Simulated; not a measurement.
Below is a relaxed structure of In₂Se₃. The cell was found from a structure generator's guess, not taken from experiment.

Theory: DFT PBE, scalar-relativistic, plane waves, PAW. Cutoff 420 eV, Γ-centred mesh, Gaussian smearing, no spin polarisation.

```
CELL_PARAMETERS angstrom
5.22626 0.00000 0.00000
-2.61313 4.52607 0.00000
0.00000 0.00000 5.83346
ATOMIC_POSITIONS crystal
In 0.33333 0.66667 0.00000
In 0.66667 0.33333 0.00000
Se 0.33333 0.66667 0.50000
Se 0.66667 0.33333 0.50000
Se 0.00000 0.00000 0.00000
```

Energies over the elements count from the elements' standard structures at the same level, with no fitted energy shifts.

Task: Find its symmetry and describe it.

Result: P6/mmm (No. 191). Conventional cell: a = 5.226 Å, c = 5.833 Å. Around In lie 5 Se at 2.92–3.02 Å and 3 In at 3.02 Å; Se on a site of symmetry -6m2 is surrounded by 2 In at 2.92 Å and 3 Se at 3.02 Å; Se on a site of symmetry 6/mmm is surrounded by 6 In at 3.02 Å.

Task: What is its formation energy per atom?

Result: +0.08 eV/atom. It can't be a ground state, since the elements alone are lower.

Task: Is it a metal?

Result: Yes, bands cross the Fermi level on the 12×12×8 mesh.

The last run used a 12×12×8 mesh (in the run's order of axes) for its 5-atom cell and Gaussian smearing of 0.10 eV. The cell is a metal run without spin; a magnetic state may lie lower. The reference form of Se is held partly by dispersion forces, which this level lacks. A structure relaxed within its symmetry needn't be a true minimum.

Wall-clock times with 5 atoms in the input, where recorded: PBE single point, 7.5 s; PBE cell relaxation (2 runs), 95 s to 2.5 min each. They ran on one thread of AMD EPYC 7R13 (Zen 3). Launch command: `dft run input.yaml --threads 1 --pin off --max-ram 2560MiB --backend cpu --events-out ev --progress --plain --runs-dir out`. This isn't a like-for-like benchmark. The hosts were shared with other jobs. The program was a development build.
